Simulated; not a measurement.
## Two states of CoCl$_{2}$

```
Co Cl
1.0
     5.60500    0.00000    0.00000
     0.00000    5.60500    0.00000
     0.00000    0.00000    3.68446
Co Cl
2 4
Direct
  0.00000 0.00000 0.00000
  0.50000 0.50000 0.50000
  0.30400 0.30400 0.00000
  0.69600 0.69600 0.00000
  0.80400 0.19600 0.50000
  0.19600 0.80400 0.50000
```

Single point with PBE. Cutoff 420 eV, PAW datasets, 3×3×5 (shifted by 0.5, 0.5, 0 steps) k mesh, gaussian filling (width 0.0197 eV).

State A: Co1 up, Co2 up (collinear spin). State B: Co1 up, Co2 down (collinear spin).

Q: Which state is lower, and how do they differ?

A: State B is lower by 19.5 meV an atom at zero smearing.

```json
{"state": "A", "free energy (meV/atom)": "19.5", "largest moment in a small sphere (μB)": "2.50", "net moment (μB/cell)": "6.00", "gap on mesh (eV)": "0.23", "pressure (GPa)": "2.0", "largest force (eV/Å)": "0.08"}
{"state": "B", "free energy (meV/atom)": "0.0", "largest moment in a small sphere (μB)": "2.38", "net moment (μB/cell)": "0.00", "gap on mesh (eV)": "0.17", "pressure (GPa)": "1.8", "largest force (eV/Å)": "0.06"}
```

Origin: a known structure type with other elements, at an estimated volume, so it need not be a known compound. Caveats: gaps of Fe, Co and Ni magnets come out low on these datasets; an odd or shifted mesh can miss the band edges, so this level's true gap may be smaller.

Cost: of two timed runs behind this (inputs of 6 atoms), the shorter took 81 s of wall time and the longer 98 s, on one thread (processor not recorded). The program was a development build.
